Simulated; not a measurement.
input.yaml

```yaml
crystal:
  lattice:
    - [2.7444112978, 0.0, 0.0]
    - [-1.3722056489, 2.3767299024, 0.0]
    - [0.0, 0.0, 4.6333334595]
  atoms:
    - { symbol: Pd, position: [0.3333333333, 0.6666666667, 0.25], spin: 0.322 }
    - { symbol: Pd, position: [0.6666666667, 0.3333333333, 0.75], spin: 0.322 }
hamiltonian:
  xc: blyp
  pseudopotentials:
    kind: paw
    paw:
      Pd: "pseudopotentials/Pd.paw"
basis:
  ecutwfc: 420
  fft_grid_basis: typed
kpoints:
  mp_grid: { grid: [14, 14, 8], shift: [0, 0, 0] }
magnetization:
  spin_polarized: true
scf:
  occupations: { method: fermi_dirac, width: 0.05 }
  lower_state_search: "off"
output:
  stress: true
  write_density: true
  write_potential: true
  elf: true
  volumetric_format: npy
```

and its output:

```
Engine: dft, aarch64-unknown-linux-gnu
Pseudopotentials: kind: paw
Pseudopotential: Pd, paw, valence charge 18, recommended cutoff 420 eV (normal) 
Functional definition: BLYP
  parameter beta = 0.0042
  parameter a = 0.04918
  parameter b = 0.132
  parameter c = 0.2533
  parameter d = 0.349
  exchange = b88_x(beta = beta)
  correlation = lyp_c(a = a, b = b, c = c, d = d)
Crystal: 2 atoms, lattice volume = 30.222 Å³
Basis set: ecut = 420 eV, 585 PW (Γ), exchange–correlation on 40×40×64 points (8 copies of the dense FFT grid, shifted against one another)
Bands: 23, of which v1, the nominal top of the filled ones, is band 18 counted from 1 (17 counted from 0)
Symmetry: 24 space group operations
Space group: P63/mmc (ITA 194), of the structure as read, at distance tolerance 3.1e-5 Å
Magnetic group: BNS 194.263 (UNI 1493), of the structure as read, at distance tolerance 3.1e-5 Å
k-points: 120 of 1568
Non-local potential: Pd, projectors of the file, l = 0: 2, l = 1: 2, l = 2: 2, l = 3: 1
PAW form: soft (Blöchl's): semilocal exchange-correlation on the pseudo side does not see the compensation charge
PAW frozen core: Pd, regenerated for the run's functional, and the local potential with it (the file was generated under x = pbe(κ = 0.804, μ = 0.2195149727645171), c = pbe(β = 0.06672455060314922))
PAW one-centre angular grid: Pd, 590 points (default); XC on 64 Gauss nodes
Initial density: superposition of atomic densities (chi_scale 0.1, normalization cell)
Starting moments: Σ|m| = 0.644 μB on 2 of 2 sites
Initial wavefunctions: pseudopotential atomic-orbital guess
Functional: x = b88, c = lyp
SCF iter   1: F=—  HF=-13976.732277 eV  |F-HF|=—  |Δ(HF+E_count)|=         —  Δρ=7.42e-2 (↑7.42e-2 ↓6.93e-2)  dr2=6.18e0  dr2_m=7.01e-3  M=0.524 μB ∫|m|=0.533 μB  β_m=0.30  ethr=3.10e-3  ⟨swp⟩=5.3  Hψ=24250  notcnv=0
spin=Collinear: Kerker preconditioning applied to the charge; magnetization (m = ρ↑ − ρ↓) channel mixes plain (no charge-response kernel on spin).
SCF iter   2: F=—  HF=-13975.586935 eV  |F-HF|=—  |Δ(HF+E_count)|=    1.15e0  Δρ=4.22e-2 (↑4.22e-2 ↓4.04e-2)  dr2=2.03e0  dr2_m=3.59e-3  M=0.523 μB ∫|m|=0.536 μB  β_m=0.30  ethr=3.10e-3  ⟨swp⟩=2.4  Hψ=10796  notcnv=0  defer=79
SCF iter   3: F=—  HF=-13975.037835 eV  |F-HF|=—  |Δ(HF+E_count)|=   5.49e-1  Δρ=1.51e-2 (↑1.22e-2 ↓1.51e-2)  dr2=8.61e-2  dr2_m=1.97e-3  M=0.526 μB ∫|m|=0.542 μB  β_m=0.30  ethr=3.10e-3  ⟨swp⟩=2.1  Hψ=8925  notcnv=0  defer=79
SCF iter   4: F=—  HF=-13975.033951 eV  |F-HF|=—  |Δ(HF+E_count)|=   3.88e-3  Δρ=2.87e-3 (↑2.82e-3 ↓2.87e-3)  dr2=2.75e-3  dr2_m=1.12e-3  M=0.524 μB ∫|m|=0.542 μB  β_m=0.30  ethr=2.39e-4  ⟨swp⟩=2.0  Hψ=12386  notcnv=0  defer=94
SCF iter   5: F=—  HF=-13975.035523 eV  |F-HF|=—  |Δ(HF+E_count)|=   1.57e-3  Δρ=2.42e-3 (↑2.42e-3 ↓1.82e-3)  dr2=9.70e-4  dr2_m=6.28e-4  M=0.524 μB ∫|m|=0.542 μB  β_m=0.30  ethr=7.63e-6  ⟨swp⟩=1.0  Hψ=5426  notcnv=0  defer=94
SCF iter   6: F=—  HF=-13975.036215 eV  |F-HF|=—  |Δ(HF+E_count)|=   6.93e-4  Δρ=1.24e-3 (↑1.09e-3 ↓1.24e-3)  dr2=4.42e-5  dr2_m=3.50e-4  M=0.523 μB ∫|m|=0.543 μB  β_m=0.30  ethr=2.69e-6  ⟨swp⟩=2.0  Hψ=9551  notcnv=0  defer=94
Mixer restart at iter 6: flushing history
spin-set hold released at iteration 6 (site moments contracting): the magnetisation degrees of freedom join the quasi-Newton model from the next iteration; the mixer history was flushed
SCF iter   7: F=—  HF=-13975.036319 eV  |F-HF|=—  |Δ(HF+E_count)|=   1.04e-4  Δρ=9.17e-4 (↑8.23e-4 ↓9.17e-4)  dr2=3.36e-5  dr2_m=1.95e-4  M=0.524 μB ∫|m|=0.544 μB  β_m=0.65  ethr=1.23e-7  ⟨swp⟩=2.5  Hψ=9226  notcnv=0  defer=94
SCF iter   8: F=—  HF=-13975.036477 eV  |F-HF|=—  |Δ(HF+E_count)|=   1.57e-4  Δρ=2.05e-4 (↑2.05e-4 ↓1.83e-4)  dr2=4.32e-6  dr2_m=9.11e-6  M=0.527 μB ∫|m|=0.550 μB  β_m=0.77  ethr=9.34e-8  ⟨swp⟩=2.0  Hψ=9787  notcnv=0  defer=94
SCF iter   9: F=—  HF=-13975.036487 eV  |F-HF|=—  |Δ(HF+E_count)|=   9.99e-6  Δρ=1.62e-4 (↑1.58e-4 ↓1.62e-4)  dr2=1.08e-6  dr2_m=6.83e-6  M=0.530 μB ∫|m|=0.553 μB  β_m=0.89  ethr=1.20e-8  ⟨swp⟩=2.5  Hψ=8821  notcnv=0  defer=94
SCF iter  10: F=—  HF=-13975.036494 eV  |F-HF|=—  |Δ(HF+E_count)|=   7.42e-6  Δρ=1.17e-4 (↑1.00e-4 ↓1.17e-4)  dr2=1.89e-7  dr2_m=3.22e-6  M=0.537 μB ∫|m|=0.561 μB  β_m=0.94  ethr=3.00e-9  ⟨swp⟩=2.0  Hψ=9510  notcnv=0  defer=94
SCF iter  11: F=—  HF=-13975.036499 eV  |F-HF|=—  |Δ(HF+E_count)|=   4.95e-6  Δρ=4.00e-5 (↑4.00e-5 ↓2.79e-5)  dr2=1.68e-7  dr2_m=2.92e-7  M=0.547 μB ∫|m|=0.571 μB  β_m=0.97  ethr=2.78e-10  ⟨swp⟩=10.4  Hψ=37645  notcnv=0
iter 12 did not close the SCF: its close was put off for a magnetic moment that had not settled (scf_convergence_deferred on its scf_iter line)
SCF iter  12: F=-13975.036500 eV  HF=-13975.036500 eV  |F-HF|=1.00e-8  |Δ(HF+E_count)|=   4.53e-7  Δρ=7.46e-6 (↑7.10e-6 ↓7.46e-6)  dr2=2.59e-8  dr2_m=8.00e-9  M=0.550 μB ∫|m|=0.575 μB  β_m=0.99  ethr=2.78e-10  ⟨swp⟩=5.2  Hψ=31036  notcnv=0
SCF iter  13: F=-13975.036500 eV  HF=-13975.036500 eV  |F-HF|=4.37e-11  |Δ(HF+E_count)|=   2.17e-8  Δρ=1.28e-6 (↑1.08e-6 ↓1.28e-6)  dr2=8.23e-10  dr2_m=8.05e-11  M=0.551 μB ∫|m|=0.576 μB  ethr=7.21e-11  ⟨swp⟩=4.6  Hψ=28143  notcnv=0
SCF 1 converged in 13 iterations: F = -13975.036500 eV  dr2 = 8.23e-10
SCF converged after 13 iterations
Magnetization: 0.5510 μB (18.2755 up, 17.7245 down)
Absolute magnetization: 0.5755 μB (∫|ρ↑−ρ↓|, with the PAW one-centre terms)
Spin contamination: 0.0014 ħ² per cell (⟨S²⟩ above its minimum at these occupations)
Per-site moments (μB) at R_I (Å): [(0.28020708176360065, 1.13206966035969), (0.28020708176360076, 1.13206966035969)]
Free energy (F): -13975.036500 eV
Harris-Foulkes:  -13975.036500 eV  (|F-HF|=4.37e-11)
Internal energy: -13975.001208 eV  (E = F + TS)
E sigma→0 (E₀):  -13975.018854 eV
Entropy (-TS):   -0.035292 eV (-17.646 meV/atom)
Fermi energy:    19.671038 eV
--- Per-component energies (eV) ---
  E_band       = -273.729720
  E_kinetic    = 1029.755438
  E_local      = -3573.407167  (includes V_loc(G=0)·N_el)
  E_nonlocal   = 432.057241
  E_hartree    = 1454.480352
  E_xc         = -332.200803
  E_vxc        = -416.142619  (∫ρ·V_xc dr)
  E_paw        = -7536.343154  (= ΣΔE_a)
  E_vpaw       = -654.954798  (= ΣTr[D̂ρ^β])
  E_aug_tail   = 0.000430  (compensation charges beyond the density's cutoff)
  E_ewald      = -5449.517202
  E_core_change = 0.173656  (= ΣΔE_core)
  E_smearing   = -0.035292  (= −TS)
  E_closure    = 0.000000  (closes the sum)
  Σ components = -13975.036500   (vs F -13975.036500, Δ=0.00e0)
--- Stress (GPa, compression-positive) ---
       14.773281       0.000000      -0.000000
        0.000000      14.773281       0.000000
       -0.000000       0.000000      12.700111
  P = ⅓ Tr σ = 14.0822 GPa (140.822 kbar)
--- Band table (eV; the first three rows and the last of 240) ---
  k-point 0 ↑: bands = ["-64.4431", "-64.4015", "-30.2617", "-30.0309", "-30.0309", "-29.9863", "-29.9863", "-29.9193", "12.8307", "14.4913", "16.6226", "16.9029", "16.9029", "17.2184", "17.2184", "18.0090", "18.0090", "19.3283", "19.3283", "20.6951", "26.2126", "37.1010", "38.2263"]
  k-point 1 ↑: bands = ["-64.4416", "-64.4031", "-30.2489", "-30.0292", "-30.0292", "-29.9880", "-29.9880", "-29.9325", "12.9623", "14.5146", "16.5926", "16.8774", "16.8774", "17.1814", "17.1814", "18.0999", "18.0999", "19.3084", "19.3084", "20.0617", "27.0462", "36.7842", "38.4306"]
  k-point 2 ↑: bands = ["-64.4371", "-64.4076", "-30.2124", "-30.0244", "-30.0244", "-29.9928", "-29.9928", "-29.9702", "13.3357", "14.5638", "16.5296", "16.8367", "16.8367", "17.0870", "17.0870", "18.3263", "18.3263", "18.8105", "19.2375", "19.2375", "28.9025", "36.2225", "38.2905"]
  k-point 119 ↓: bands = ["-64.1512", "-64.1512", "-30.0471", "-30.0471", "-29.9801", "-29.9801", "-29.7873", "-29.7873", "15.7470", "15.7470", "16.3177", "16.3177", "17.0764", "17.0764", "18.0307", "18.0307", "19.6191", "19.6191", "26.3661", "26.3661", "28.4663", "28.4663", "29.6456"]
```

Cost: the BLYP equation of state behind this (2 atoms in its input) took 8.6 s of wall time on 2 threads (processor not recorded). The program was a development build.
